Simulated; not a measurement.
# ThP (rocksalt): zero-pressure volume and bulk modulus with BLYP, part 2 of 2

Aim: take the cell of ThP (rocksalt) to zero pressure with BLYP, then fit an equation of state.

DFT BLYP, scalar-relativistic, plane waves, PAW. The steps go on from the part before.

### 6 Volume × 1.02 of the new zero

Contents of input.yaml:

```yaml
crystal:
  lattice:
    - [0.0, 2.9963784647, 2.9963784647]
    - [2.9963784647, 0.0, 2.9963784647]
    - [2.9963784647, 2.9963784647, 0.0]
  atoms:
    - { symbol: Th, position: [0.5, 0.5, 0.5] }
    - { symbol: P, position: [0.0, 0.0, 0.0] }
basis:
  ecutwfc: 420
  ecutrho_ratio: 4
kpoints:
  mp_grid: { grid: [8, 8, 8] }
hamiltonian:
  xc: blyp
scf:
  occupations: { method: gaussian, width: 0.05 }
output:
  forces: true
  stress: true
  eigenvalues: true
```

Run with:

```
$ dft run input.yaml --threads 4 --pin off --max-ram 6144MiB --backend cpu --events-out ev --progress --plain --runs-dir out
```

Standard output:

```text
Warning: RAYON_NUM_THREADS=4 ignored (pool sized by the plan → 4); use --threads N
Engine: dft, aarch64-unknown-linux-gnu
Pseudopotentials: kind: paw
Pseudopotential: Th, paw, valence charge 12, recommended cutoff 420 eV (normal), Th.paw
Pseudopotential: P, paw, valence charge 5, recommended cutoff 420 eV (normal), P.paw
Functional definition: BLYP
  parameter beta = 0.0042
  parameter a = 0.04918
  parameter b = 0.132
  parameter c = 0.2533
  parameter d = 0.349
  exchange = b88_x(beta = beta)
  correlation = lyp_c(a = a, b = b, c = c, d = d)
Crystal: 2 atoms, lattice volume = 53.805 Å³
Basis set: ecut = 420 eV, 1067 PW (Γ), exchange–correlation on 60×60×60 points (8 copies of the dense FFT grid, shifted against one another)
Bands: 13, of which v1, the nominal top of the filled ones, is band 9 counted from 1 (8 counted from 0)
Symmetry: 48 space group operations
Space group: Fm-3m (ITA 225), of the structure as read, at distance tolerance 3.8e-5 Å
k-points: 29 of 512
Non-local potential: Th, projectors of the file, l = 0: 3, l = 1: 2, l = 2: 2, l = 3: 3
Non-local potential: P, projectors of the file, l = 0: 2, l = 1: 2, l = 2: 2
PAW form: soft (Blöchl's): semilocal exchange-correlation on the pseudo side does not see the compensation charge
PAW frozen core: Th, regenerated for the run's functional, and the local potential with it (the file was generated under x = pbe(κ = 0.804, μ = 0.2195149727645171), c = pbe(β = 0.06672455060314922))
PAW frozen core: P, regenerated for the run's functional, and the local potential with it (the file was generated under x = pbe(κ = 0.804, μ = 0.2195149727645171), c = pbe(β = 0.06672455060314922))
PAW one-centre angular grid: Th, 590 points (default); XC on 64 Gauss nodes
PAW one-centre angular grid: P, 110 points (default); XC on 64 Gauss nodes
Initial density: superposition of atomic densities (neutral atoms: chi_scale 0, normalization atom), corrected by the library's trained network
Initial wavefunctions: pseudopotential atomic-orbital guess
Functional: x = b88, c = lyp
SCF iter   1: F=—  HF=-14028.297603 eV  |F-HF|=—  |Δ(HF+E_count)|=         —  Δρ=9.00e-3  dr2=8.21e-2  ethr=1.77e-3  ⟨swp⟩=5.6  Hψ=2033  notcnv=0
preconditioner: auto → none  [insulator: Δε(μ)=0.051 eV  Ē_g=11.117 eV  σ=0.050 eV  W_gap=0.52  n_scr=14 (ndim 8)  ℏωp=19.6 eV  f_vac=0.000  D(μ)=1.51/eV (n_scr^D=14)  ε∞_Penn≈4.1]
SCF iter   2: F=—  HF=-14028.273402 eV  |F-HF|=—  |Δ(HF+E_count)|=   2.42e-2  Δρ=3.12e-3  dr2=1.25e-2  ethr=4.83e-4  ⟨swp⟩=2.1  Hψ=856  notcnv=0  defer=9
SCF iter   3: F=—  HF=-14028.270382 eV  |F-HF|=—  |Δ(HF+E_count)|=   3.02e-3  Δρ=1.13e-3  dr2=1.08e-3  ethr=7.34e-5  ⟨swp⟩=2.8  Hψ=721  notcnv=0  defer=9
SCF iter   4: F=—  HF=-14028.270313 eV  |F-HF|=—  |Δ(HF+E_count)|=   6.90e-5  Δρ=4.41e-4  dr2=9.26e-5  ethr=6.34e-6  ⟨swp⟩=2.0  Hψ=497  notcnv=0  defer=9
SCF iter   5: F=—  HF=-14028.270388 eV  |F-HF|=—  |Δ(HF+E_count)|=   7.53e-5  Δρ=7.42e-5  dr2=4.48e-6  ethr=5.44e-7  ⟨swp⟩=2.0  Hψ=512  notcnv=0  defer=9
SCF iter   6: F=-14028.270389 eV  HF=-14028.270389 eV  |F-HF|=1.70e-8  |Δ(HF+E_count)|=   9.40e-7  Δρ=6.75e-6  dr2=1.83e-8  ethr=5.88e-10  ⟨swp⟩=7.6  Hψ=2415  notcnv=0
SCF 1 converged in 6 iterations: F = -14028.270389 eV  dr2 = 1.83e-8
SCF converged after 6 iterations
Free energy (F): -14028.270389 eV
Harris-Foulkes:  -14028.270389 eV  (|F-HF|=1.70e-8)
Internal energy: -14028.268567 eV  (E = F + TS)
E sigma→0 (E₀):  -14028.269478 eV
Entropy (-TS):   -0.001822 eV (-0.911 meV/atom)
Fermi energy:    12.598661 eV
--- Per-component energies (eV) ---
  E_band       = -12.367084
  E_kinetic    = 294.503522
  E_local      = -434.743795  (includes V_loc(G=0)·N_el)
  E_nonlocal   = 194.676068
  E_hartree    = 109.670600
  E_xc         = -444.492654
  E_vxc        = -230.689979  (∫ρ·V_xc dr)
  E_paw        = -12659.990048  (= ΣΔE_a)
  E_vpaw       = -55.455149  (= ΣTr[D̂ρ^β])
  E_aug_tail   = 0.000003  (compensation charges beyond the density's cutoff)
  E_ewald      = -1088.018241
  E_core_change = 0.125980  (= ΣΔE_core)
  E_smearing   = -0.001822  (= −TS)
  E_closure    = 0.000000  (closes the sum)
  Σ components = -14028.270389   (vs F -14028.270389, Δ=0.00e0)
--- Forces (eV/Å), atoms counted from 1 ---
  atom   1  Th     0.00000000     0.00000000     0.00000000
  atom   2  P     -0.00000000     0.00000000     0.00000000
  max |Σ_I F_I| component: 3.75e-30 eV/Å
--- Stress (GPa, compression-positive) ---
       -1.904828       0.000000       0.000000
       -0.000000      -1.904828      -0.000000
        0.000000      -0.000000      -1.904828
  P = ⅓ Tr σ = -1.9048 GPa (-19.048 kbar)
--- Band table (eV; the first three rows and the last of 29) ---
  k-point 0: bands = ["-27.5272", "-5.1687", "-5.1687", "-5.1687", "1.6616", "10.8451", "10.8451", "10.8451", "12.7908", "12.7908", "12.7908", "13.6324", "13.7628"]
  k-point 1: bands = ["-27.5234", "-5.2905", "-5.1776", "-5.1776", "1.9066", "10.1986", "10.4942", "10.4942", "12.6775", "12.9719", "12.9719", "13.9900", "14.0142"]
  k-point 2: bands = ["-27.5141", "-5.5613", "-5.1987", "-5.1987", "2.5078", "9.0375", "9.8861", "9.8861", "12.7535", "13.3843", "13.3843", "14.2990", "14.2990"]
  k-point 28: bands = ["-27.4924", "-5.5588", "-5.5588", "-5.4412", "2.6436", "9.1229", "10.2528", "10.2528", "13.0774", "13.0774", "14.2898", "14.2898", "14.3911"]
```

Wall time 1.2 s (4 threads of Arm Neoverse N1, shared host); peak memory 0.4 GiB.

Read off: volume 26.902 Å³/atom, pressure -1.90 GPa, a metal on this mesh.

### 7 Volume × 0.96 of the new zero

Changes to input.yaml since step 6:

```diff
@@ -2,5 +2,5 @@
   lattice:
-    - [0.0, 2.9963784647, 2.9963784647]
-    - [2.9963784647, 0.0, 2.9963784647]
-    - [2.9963784647, 2.9963784647, 0.0]
+    - [0.0, 2.9364347451, 2.9364347451]
+    - [2.9364347451, 0.0, 2.9364347451]
+    - [2.9364347451, 2.9364347451, 0.0]
   atoms:
```

Run with:

```
$ dft run input.yaml --threads 4 --pin off --max-ram 6144MiB --backend cpu --events-out ev --progress --plain --runs-dir out
```

Standard output:

```text
Warning: RAYON_NUM_THREADS=4 ignored (pool sized by the plan → 4); use --threads N
[... 12 set-up lines as earlier in the session ...]
Crystal: 2 atoms, lattice volume = 50.640 Å³
Basis set: ecut = 420 eV, 965 PW (Γ), exchange–correlation on 60×60×60 points (8 copies of the dense FFT grid, shifted against one another)
Bands: 13, of which v1, the nominal top of the filled ones, is band 9 counted from 1 (8 counted from 0)
[... 2 set-up lines as earlier in the session ...]
k-points: 29 of 512
[... 10 set-up lines as earlier in the session ...]
SCF iter   1: F=—  HF=-14028.278259 eV  |F-HF|=—  |Δ(HF+E_count)|=         —  Δρ=9.68e-3  dr2=8.78e-2  ethr=1.77e-3  ⟨swp⟩=5.8  Hψ=2052  notcnv=0
preconditioner: auto → none  [insulator: Δε(μ)=0.054 eV  Ē_g=11.234 eV  σ=0.050 eV  W_gap=0.54  n_scr=14 (ndim 8)  ℏωp=20.2 eV  f_vac=0.000  D(μ)=1.40/eV (n_scr^D=14)  ε∞_Penn≈4.2]
SCF iter   2: F=—  HF=-14028.251705 eV  |F-HF|=—  |Δ(HF+E_count)|=   2.66e-2  Δρ=3.13e-3  dr2=1.14e-2  ethr=5.17e-4  ⟨swp⟩=2.2  Hψ=855  notcnv=0  defer=10
SCF iter   3: F=—  HF=-14028.248778 eV  |F-HF|=—  |Δ(HF+E_count)|=   2.93e-3  Δρ=1.09e-3  dr2=9.07e-4  ethr=6.70e-5  ⟨swp⟩=2.8  Hψ=713  notcnv=0  defer=10
SCF iter   4: F=—  HF=-14028.248749 eV  |F-HF|=—  |Δ(HF+E_count)|=   2.91e-5  Δρ=4.30e-4  dr2=8.39e-5  ethr=5.33e-6  ⟨swp⟩=2.0  Hψ=498  notcnv=0  defer=10
SCF iter   5: F=—  HF=-14028.248815 eV  |F-HF|=—  |Δ(HF+E_count)|=   6.59e-5  Δρ=6.19e-5  dr2=2.43e-6  ethr=4.93e-7  ⟨swp⟩=2.0  Hψ=510  notcnv=0  defer=10
SCF iter   6: F=-14028.248816 eV  HF=-14028.248816 eV  |F-HF|=1.53e-8  |Δ(HF+E_count)|=   1.25e-6  Δρ=6.60e-6  dr2=1.41e-8  ethr=5.88e-10  ⟨swp⟩=7.0  Hψ=2398  notcnv=0
SCF 1 converged in 6 iterations: F = -14028.248816 eV  dr2 = 1.41e-8
SCF converged after 6 iterations
Free energy (F): -14028.248816 eV
Harris-Foulkes:  -14028.248816 eV  (|F-HF|=1.53e-8)
Internal energy: -14028.247065 eV  (E = F + TS)
E sigma→0 (E₀):  -14028.247941 eV
Entropy (-TS):   -0.001752 eV (-0.876 meV/atom)
Fermi energy:    13.419643 eV
--- Per-component energies (eV) ---
  E_band       = 3.045364
  E_kinetic    = 297.703482
  E_local      = -408.337085  (includes V_loc(G=0)·N_el)
  E_nonlocal   = 195.121473
  E_hartree    = 103.187549
  E_xc         = -445.741358
  E_vxc        = -232.355552  (∫ρ·V_xc dr)
  E_paw        = -12660.078307  (= ΣΔE_a)
  E_vpaw       = -55.462848  (= ΣTr[D̂ρ^β])
  E_aug_tail   = 0.000003  (compensation charges beyond the density's cutoff)
  E_ewald      = -1110.228801
  E_core_change = 0.125980  (= ΣΔE_core)
  E_smearing   = -0.001752  (= −TS)
  E_closure    = -0.000000  (closes the sum)
  Σ components = -14028.248816   (vs F -14028.248816, Δ=0.00e0)
--- Forces (eV/Å), atoms counted from 1 ---
  atom   1  Th     0.00000000     0.00000000    -0.00000000
  atom   2  P     -0.00000000     0.00000000     0.00000000
  max |Σ_I F_I| component: 6.64e-30 eV/Å
--- Stress (GPa, compression-positive) ---
        4.430577      -0.000000       0.000000
       -0.000000       4.430577       0.000000
        0.000000      -0.000000       4.430577
  P = ⅓ Tr σ = 4.4306 GPa (44.306 kbar)
--- Band table (eV; the first three rows and the last of 29) ---
  k-point 0: bands = ["-26.4467", "-4.0949", "-4.0949", "-4.0949", "2.3480", "11.6646", "11.6646", "11.6646", "13.6151", "13.6151", "13.6151", "14.5739", "14.6773"]
  k-point 1: bands = ["-26.4414", "-4.2537", "-4.1057", "-4.1057", "2.6378", "11.0049", "11.2853", "11.2853", "13.4983", "13.8134", "13.8134", "14.9768", "14.9768"]
  k-point 2: bands = ["-26.4286", "-4.5989", "-4.1315", "-4.1315", "3.3370", "9.8019", "10.6352", "10.6352", "13.5908", "14.2740", "14.2740", "15.3340", "15.3340"]
  k-point 28: bands = ["-26.3987", "-4.5845", "-4.5845", "-4.4436", "3.4344", "9.8580", "11.1574", "11.1574", "13.9552", "13.9552", "15.3457", "15.3457", "15.4528"]
```

Run time: 1.2 s. Hardware: 4 threads of Arm Neoverse N1, shared host; peak memory 0.4 GiB.

Result: volume 25.320 Å³/atom, pressure 4.43 GPa, a metal on this mesh.

### 8 Volume × 1.04 of the new zero

Changes to input.yaml since step 7:

```diff
@@ -2,5 +2,5 @@
   lattice:
-    - [0.0, 2.9364347451, 2.9364347451]
-    - [2.9364347451, 0.0, 2.9364347451]
-    - [2.9364347451, 2.9364347451, 0.0]
+    - [0.0, 3.015836013, 3.015836013]
+    - [3.015836013, 0.0, 3.015836013]
+    - [3.015836013, 3.015836013, 0.0]
   atoms:
```

Run with:

```
$ dft run input.yaml --threads 4 --pin off --max-ram 6144MiB --backend cpu --events-out ev --progress --plain --runs-dir out
```

Standard output:

```text
Warning: RAYON_NUM_THREADS=4 ignored (pool sized by the plan → 4); use --threads N
[... 12 set-up lines as earlier in the session ...]
Crystal: 2 atoms, lattice volume = 54.860 Å³
Basis set: ecut = 420 eV, 1067 PW (Γ), exchange–correlation on 60×60×60 points (8 copies of the dense FFT grid, shifted against one another)
Bands: 13, of which v1, the nominal top of the filled ones, is band 9 counted from 1 (8 counted from 0)
[... 2 set-up lines as earlier in the session ...]
k-points: 29 of 512
[... 10 set-up lines as earlier in the session ...]
SCF iter   1: F=—  HF=-14028.278420 eV  |F-HF|=—  |Δ(HF+E_count)|=         —  Δρ=8.77e-3  dr2=7.97e-2  ethr=1.77e-3  ⟨swp⟩=5.4  Hψ=2014  notcnv=0
preconditioner: auto → none  [insulator: Δε(μ)=0.051 eV  Ē_g=11.078 eV  σ=0.050 eV  W_gap=0.51  n_scr=14 (ndim 8)  ℏωp=19.4 eV  f_vac=0.000  D(μ)=1.56/eV (n_scr^D=14)  ε∞_Penn≈4.1]
SCF iter   2: F=—  HF=-14028.255125 eV  |F-HF|=—  |Δ(HF+E_count)|=   2.33e-2  Δρ=3.08e-3  dr2=1.25e-2  ethr=4.69e-4  ⟨swp⟩=2.1  Hψ=858  notcnv=0  defer=9
SCF iter   3: F=—  HF=-14028.252165 eV  |F-HF|=—  |Δ(HF+E_count)|=   2.96e-3  Δρ=1.14e-3  dr2=1.14e-3  ethr=7.38e-5  ⟨swp⟩=2.8  Hψ=707  notcnv=0  defer=9
SCF iter   4: F=—  HF=-14028.252082 eV  |F-HF|=—  |Δ(HF+E_count)|=   8.23e-5  Δρ=4.48e-4  dr2=9.85e-5  ethr=6.73e-6  ⟨swp⟩=2.0  Hψ=497  notcnv=0  defer=9
SCF iter   5: F=—  HF=-14028.252160 eV  |F-HF|=—  |Δ(HF+E_count)|=   7.77e-5  Δρ=7.80e-5  dr2=5.19e-6  ethr=5.79e-7  ⟨swp⟩=2.0  Hψ=513  notcnv=0  defer=9
SCF iter   6: F=-14028.252161 eV  HF=-14028.252161 eV  |F-HF|=1.68e-8  |Δ(HF+E_count)|=   9.43e-7  Δρ=6.85e-6  dr2=2.14e-8  ethr=5.88e-10  ⟨swp⟩=7.4  Hψ=2438  notcnv=0
SCF 1 converged in 6 iterations: F = -14028.252161 eV  dr2 = 2.14e-8
SCF converged after 6 iterations
Free energy (F): -14028.252161 eV
Harris-Foulkes:  -14028.252161 eV  (|F-HF|=1.68e-8)
Internal energy: -14028.250296 eV  (E = F + TS)
E sigma→0 (E₀):  -14028.251229 eV
Entropy (-TS):   -0.001865 eV (-0.932 meV/atom)
Fermi energy:    12.342497 eV
--- Per-component energies (eV) ---
  E_band       = -17.144088
  E_kinetic    = 293.547366
  E_local      = -443.202152  (includes V_loc(G=0)·N_el)
  E_nonlocal   = 194.565556
  E_hartree    = 111.790160
  E_xc         = -444.105486
  E_vxc        = -230.173502  (∫ρ·V_xc dr)
  E_paw        = -12659.973149  (= ΣΔE_a)
  E_vpaw       = -55.462787  (= ΣTr[D̂ρ^β])
  E_aug_tail   = 0.000002  (compensation charges beyond the density's cutoff)
  E_ewald      = -1080.998573
  E_core_change = 0.125980  (= ΣΔE_core)
  E_smearing   = -0.001865  (= −TS)
  E_closure    = 0.000000  (closes the sum)
  Σ components = -14028.252161   (vs F -14028.252161, Δ=0.00e0)
--- Forces (eV/Å), atoms counted from 1 ---
  atom   1  Th     0.00000000     0.00000000     0.00000000
  atom   2  P     -0.00000000     0.00000000    -0.00000000
  max |Σ_I F_I| component: 7.43e-30 eV/Å
--- Stress (GPa, compression-positive) ---
       -3.601232       0.000000       0.000000
        0.000000      -3.601232      -0.000000
       -0.000000       0.000000      -3.601232
  P = ⅓ Tr σ = -3.6012 GPa (-36.012 kbar)
--- Band table (eV; the first three rows and the last of 29) ---
  k-point 0: bands = ["-27.8634", "-5.5025", "-5.5025", "-5.5025", "1.4511", "10.5920", "10.5920", "10.5920", "12.5339", "12.5339", "12.5339", "13.3377", "13.4785"]
  k-point 1: bands = ["-27.8599", "-5.6143", "-5.5108", "-5.5108", "1.6833", "9.9495", "10.2496", "10.2496", "12.4212", "12.7095", "12.7095", "13.6808", "13.7145"]
  k-point 2: bands = ["-27.8516", "-5.8644", "-5.5306", "-5.5306", "2.2557", "8.8022", "9.6545", "9.6545", "12.4922", "13.1064", "13.1064", "13.9771", "13.9771"]
  k-point 28: bands = ["-27.8320", "-5.8647", "-5.8647", "-5.7540", "2.4010", "8.8961", "9.9772", "9.9772", "12.8038", "12.8038", "13.9617", "13.9617", "14.0612"]
```

Wall time 1.2 s (4 threads of Arm Neoverse N1, shared host); peak memory 0.41 GiB.

In short: volume 27.430 Å³/atom, pressure -3.60 GPa, metallic.

### 9 Energy and pressure against volume

Energies have the smearing extrapolated to zero and count from the lowest point.

```tsv
volume (Å³/atom)	energy (meV/atom)	pressure (GPa)
25.320	14.00	4.43
25.847	3.35	2.09
26.375	0.00	-0.02
26.902	3.23	-1.90
27.430	12.35	-3.60
```

volume (Å³/atom), energy (meV/atom) and a bar:
```
    25.32       14.0 ##############################
    25.85        3.3 #######
    26.37        0.0 
    26.90        3.2 #######
    27.43       12.4 ##########################
```

### 10 Summary of results

The summary covers parts 1 to 2.

| quantity | value |
| --- | --- |
| V0 | 26.370 Å³/atom |
| B0 | 100 GPa |
| gap on the mesh | none (metal) |
| time in all | 8.3 s |

BLYP puts the minimum at 26.37 Å³/atom, +6.6 % from the cell given, which stood at 1.8 GPa under PBE, with a bulk modulus of 100 GPa. The PAW datasets were made for PBE. Spin–orbit coupling is left out, though the cell holds Th; in elements this heavy it can shift levels and gaps by tenths of an eV.
